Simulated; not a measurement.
Level of theory: DFT, r²SCAN, scalar-relativistic, no spin polarisation; plane waves to 500 eV with PAW datasets, 10×10×10 k-mesh, Gaussian smearing of 0.05 eV; PAW files: the program's generated set soft_2.

A compound XCu has these computed properties.

```
Space group                                           : Pm-3m (No. 221)
Conventional cell                                     : a = 3.466 Å, b = 3.466 Å, c = 3.466 Å, α = 90.00°, β = 90.00°, γ = 90.00°
Volume                                                : 20.82 Å³/atom
Band gap                                              : zero (metallic)
Density of states at the Fermi level                  : 0.52 states/(eV·atom)
Bader charges                                         : X 1.51; Cu -1.51 e
Formation energy from the elements (0 K, uncorrected) : -0.24 eV/atom
Bulk modulus (Birch–Murnaghan)                        : 76 GPa
Pressure derivative B0′                               : 4.2
```

Sites: X on 1a, Cu on 1b.

Which element is X?
A. Rb
B. Nb
C. Sr
D. Y

D. X is Y, so the compound is YCu.

The start was a prototype's sites filled with these elements, not a measured cell.

Run times: 6 of the runs behind this (r2SCAN single point; inputs of 2 atoms) took 3.8 to 16 s of wall time each (median 4.5 s), on 2 threads of Arm Neoverse V1. Launch command: `dft run input.yaml --threads 2 --pin off --max-ram 2662MiB --backend cpu --events-out ev --progress --plain --runs-dir out`. The hosts were shared with other jobs. The program was a development build.
